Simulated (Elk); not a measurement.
Fractional nuclear charges stand for the mean of neighbouring elements (the virtual-crystal approximation); no such atom exists.

Elk 11.2.3 (with local patches), all-electron APW+lo, LDA, scalar-relativistic bands, R·Kmax = 7.5, lmax = 8, energies extrapolated to zero smearing, Fermi–Dirac smearing of 0.054 eV, spheres of 2.22 bohr, meshes bcc 19×19×19, fcc 18×18×18, hcp 17×17×9; all structures at 11.59 Å³/atom, hcp at c/a = 1.62. For eight real non-magnetic metals such differences agreed with a second LAPW code within 2 meV/atom on the same meshes, but the meshes themselves leave up to 10 meV/atom. N(EF) comes from the interpolated density of states. The volume was set, not relaxed.

| structure | E − E(bcc, no spin) (meV/atom) | N(EF), interpolated DOS (states/eV/atom) |
| --- | --- | --- |
| bcc | 0.0 | 0.23 |
| fcc | 34.3 | 0.28 |
| hcp | 26.0 | 0.29 |

(1) Which nuclear charge gives this table?

Results:

(1) Z = 3.70, between Li and Be. Other candidates weren't computed, and some may come near.

Timing: 3 timed runs behind this took 10 to 23 s of wall time each, on one thread of Arm Neoverse N1. Launch command: `OMP_NUM_THREADS=1 elk`. The hosts were shared, so the times are rough.
